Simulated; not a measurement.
**F started in the second kind of void in zincblende BP, 65 atoms, charge 0**

Wanted: geometry, formation energy and gap levels of the defect, compared across PBEsol and HSE06.

All numbers are computed with an electronic-structure code (PAW, plane waves).

## 1. The starting cell

65 atoms (32 B, 32 P, 1 F); a = 9.040 Å, b = 9.040 Å, c = 9.040 Å, α = 90.00°, β = 90.00°, γ = 90.00°. All atoms were shaken off their sites by about 0.02 Å along each axis. Defect site 1: (0.500, 0.500, 0.750). Starting moments add up to 1 μB.

Steps to follow: (2) PBEsol relaxation at the single k point (¼, ¼, ¼), on 8 threads of Intel Xeon 6975P-C; (3) HSE06 single point at the single k point (¼, ¼, ¼), on 8 threads of Intel Xeon 6975P-C.

## 2. Relaxing the atoms with PBEsol

File in.yaml:

```yaml
crystal:
  lattice:
    - [9.040378, 0.000000, 0.000000]
    - [0.000000, 9.040378, 0.000000]
    - [0.000000, 0.000000, 9.040378]
  atoms:
    - { symbol: B, position: [0.997190, 0.003532, 0.000924] }
    - { symbol: B, position: [0.999489, 0.998695, 0.502891] }
    - { symbol: B, position: [0.002567, 0.500034, 0.000993] }
    - { symbol: B, position: [0.999609, 0.498864, 0.502058] }
    - { symbol: B, position: [0.495708, 0.996992, 0.001730] }
    - { symbol: B, position: [0.503991, 0.999224, 0.500242] }
    - { symbol: B, position: [0.499425, 0.503483, 0.001349], spin: 0.091 }
    - { symbol: B, position: [0.500803, 0.501055, 0.500242], spin: 0.091 }
    - { symbol: B, position: [0.253132, 0.250260, 0.999727] }
    - { symbol: B, position: [0.250967, 0.251128, 0.501245] }
    - { symbol: B, position: [0.252566, 0.752840, 0.999174] }
    - { symbol: B, position: [0.248242, 0.750060, 0.503172] }
    - { symbol: B, position: [0.751303, 0.248891, 0.000879] }
    - { symbol: B, position: [0.746554, 0.252352, 0.503871] }
    - { symbol: B, position: [0.749089, 0.745603, 0.001153] }
    - { symbol: B, position: [0.752794, 0.748280, 0.499540] }
    - { symbol: B, position: [0.249834, 0.002268, 0.246800] }
    - { symbol: B, position: [0.250601, 0.001249, 0.751327] }
    - { symbol: B, position: [0.246901, 0.498046, 0.251994] }
    - { symbol: B, position: [0.250408, 0.501898, 0.747301], spin: 0.091 }
    - { symbol: B, position: [0.749759, 0.999000, 0.249573] }
    - { symbol: B, position: [0.748972, 0.004916, 0.751071] }
    - { symbol: B, position: [0.747461, 0.498954, 0.250487] }
    - { symbol: B, position: [0.750278, 0.499768, 0.751833], spin: 0.091 }
    - { symbol: B, position: [0.003996, 0.248636, 0.252157] }
    - { symbol: B, position: [0.001887, 0.251874, 0.748888] }
    - { symbol: B, position: [0.000812, 0.750622, 0.250670] }
    - { symbol: B, position: [0.998407, 0.750898, 0.748042] }
    - { symbol: B, position: [0.501357, 0.252835, 0.249782] }
    - { symbol: B, position: [0.499807, 0.248177, 0.750339], spin: 0.091 }
    - { symbol: B, position: [0.505089, 0.752011, 0.253310] }
    - { symbol: B, position: [0.498840, 0.752359, 0.748253], spin: 0.091 }
    - { symbol: P, position: [0.125133, 0.124596, 0.128061] }
    - { symbol: P, position: [0.125098, 0.127364, 0.626738] }
    - { symbol: P, position: [0.128699, 0.627522, 0.121846] }
    - { symbol: P, position: [0.125484, 0.624282, 0.625744] }
    - { symbol: P, position: [0.623994, 0.122790, 0.125410] }
    - { symbol: P, position: [0.625642, 0.122515, 0.622560] }
    - { symbol: P, position: [0.625482, 0.623819, 0.127370] }
    - { symbol: P, position: [0.624389, 0.622824, 0.624097], spin: 0.091 }
    - { symbol: P, position: [0.374806, 0.371941, 0.122891] }
    - { symbol: P, position: [0.374176, 0.373974, 0.623245], spin: 0.091 }
    - { symbol: P, position: [0.374096, 0.872711, 0.127485] }
    - { symbol: P, position: [0.377756, 0.875482, 0.625224] }
    - { symbol: P, position: [0.876997, 0.376007, 0.121492] }
    - { symbol: P, position: [0.872490, 0.371877, 0.621416] }
    - { symbol: P, position: [0.877630, 0.873215, 0.123527] }
    - { symbol: P, position: [0.873784, 0.875851, 0.622428] }
    - { symbol: P, position: [0.374875, 0.122540, 0.377074] }
    - { symbol: P, position: [0.375362, 0.126571, 0.873755] }
    - { symbol: P, position: [0.371157, 0.624030, 0.377189] }
    - { symbol: P, position: [0.374131, 0.623008, 0.876037], spin: 0.091 }
    - { symbol: P, position: [0.871076, 0.123877, 0.375041] }
    - { symbol: P, position: [0.876619, 0.121082, 0.873982] }
    - { symbol: P, position: [0.874986, 0.621795, 0.375319] }
    - { symbol: P, position: [0.877814, 0.625949, 0.877321] }
    - { symbol: P, position: [0.123554, 0.378700, 0.372772] }
    - { symbol: P, position: [0.124660, 0.375467, 0.878679] }
    - { symbol: P, position: [0.120062, 0.873188, 0.373924] }
    - { symbol: P, position: [0.125149, 0.875257, 0.875416] }
    - { symbol: P, position: [0.625546, 0.372590, 0.376118] }
    - { symbol: P, position: [0.623495, 0.373183, 0.877878], spin: 0.091 }
    - { symbol: P, position: [0.622166, 0.874410, 0.378285] }
    - { symbol: P, position: [0.627754, 0.874253, 0.877495] }
    - { symbol: F, position: [0.503748, 0.500655, 0.748630], spin: 0.091 }
  symmetry: { detect: false }
kpoints:
  mp_grid: { grid: [1, 1, 1], shift: [0.25, 0.25, 0.25] }
hamiltonian:
  xc: pbesol
magnetization:
  spin_polarized: true
scf:
  occupations: { method: fermi_dirac, width: 0.01 }
relax:
  f_tol: 0.03
  max_steps: 80
  escape_saddle: false
  adjacent_minimum: "off"
output:
  forces: true
  eigenvalues: true
  populations: true
  write_density: true
  write_potential: true
  elf: true
  volumetric_format: npy
```

The run is started by

```console
$ dft run in.yaml --threads 8 --pin off --max-ram 13300MiB --runs-dir r --events-out ev --progress --plain
```

The runs that follow: Single point with HSE06.

Before running it: what results should come out? Wanted: for each run, formation energy; host gap; top filled to lowest empty; moment.

**Answer**, as computed:

```
             level                     time  formation energy (eV)  host gap (eV)  top filled to lowest empty (eV)  moment (μB)
PBEsol, relaxation     30 s (8 CPU threads)                   2.76           1.17                             none         0.84
             HSE06  2.3 min (8 CPU threads)                   3.55           2.08                             0.37         1.00
```

```
     quantity                             value
   relaxation  5 recorded steps, 1.14 eV gained
largest shift                      0.08 Å (B20)
```

The relaxation lowers the energy by 1.14 eV; the largest shift is 0.08 Å (B20). The formation energy goes from 2.76 eV (PBEsol) to 3.55 eV (HSE06). The reservoirs are the elements' reference phases; where the defect changes the composition, the value depends on that choice. HSE06 shows no level inside the gap that the count of atoms sharing it marks as tightly localised. PBEsol leaves levels partly filled (a spacing under the smearing width does that too), while HSE06 opens a spacing of 0.37 eV. The host's edges were read at Γ, so band-like levels at this k point need not coincide with them. Finite-cell errors of some tenths of an eV remain in such numbers.
